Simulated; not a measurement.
## BaThO₃ (perovskite structure)

Method: PBE, scalar-relativistic; no spin polarisation; PAW, 420 eV, 6×6×6 k-mesh, Gaussian smearing of 0.05 eV. The datasets are the program's generated set soft_2.

```
CELL_PARAMETERS angstrom
4.59286 0.00000 0.00000
0.00000 4.59286 0.00000
0.00000 0.00000 4.59286
ATOMIC_POSITIONS crystal
Ba 0.00000 0.00000 0.00000
Th 0.50000 0.50000 0.50000
O 0.00000 0.50000 0.50000
O 0.50000 0.50000 0.00000
O 0.50000 0.00000 0.50000
```

The compound is reported in the structure type of the start. The ideal cubic cell shuts out tilts of the octahedra, which such structures often take.

The run above is the reference. The same cell was run again with other input settings; several of them aren't fit for production, so the rows show the settings' effect and aren't properties of the material.

```tsv
keys changed	outcome	ΔE (meV/atom)	P (GPa)	gap on the mesh (eV)	cell moment (μB)	largest force component (eV/Å)	SCF iterations	rough core-seconds	new warnings
none (reference)	converged	0.0	0.0	3.21	–	0.000	–	–	–
crystal.symmetry: {"detect": false}	converged	0.0	0.0	3.21	–	0.000	9	11	–
scf.mixing.preconditioner: "local_kerker"	converged	0.0	0.0	3.21	–	0.000	10	1.2	–
```

These changes also left energy (to 0.1 meV/atom), pressure, gap, moment and forces as in the reference: scf.mixing.algorithm: "anderson"; scf.mixing.beta: 0.7; scf.mixing.ndim: 2; scf.initial_density.chi_scale: 0.0 | scf.lower_state_search: "light" | scf.convergence.dr2_threshold: 1e-06 | scf.convergence.dr2_threshold: 1e-09; scf.occupations.method: "gaussian" → "cold"; scf.occupations.width: 0.05 → 0.025 | basis.xc_grid: 2; scf.lower_state_search: "off".

ΔE is the energy with the smearing extrapolated to zero. It is left out where the change alters the Hamiltonian or the spin treatment. The varied runs start from atomic densities (corrected by the program's trained start where that serves), with the default search for lower states unless a row changes it.

(1) What happens with these changes: hamiltonian.pseudopotentials: {"kind": "nc"}?

Answer:

(1) outcome converged, P (GPa) 1.5, gap on the mesh (eV) 2.39, largest force component (eV/Å) 0.000, SCF iterations 9, rough core-seconds 1.1, new warnings cutoff below recommended.

Changing scf.mixing.preconditioner only steers the path to self-consistency, so the energy stays within 0.5 meV/atom.

Other pseudopotential files need their own cutoff; where it is too low, pressure and moments show the cutoff and not the files.

1 further run (cut off, refused for memory, with changed atoms or starts, or in doubt) is left out.

Of the reference: Kohn–Sham gaps of semilocal functionals lie under measured ones, often by a third or more. Spin–orbit coupling, which matters for such heavy elements, is left out.

Hardware for the timed runs behind this: 4 threads of AMD EPYC 9R45 (Zen 5). The hosts were shared with other jobs. The program was a development build.
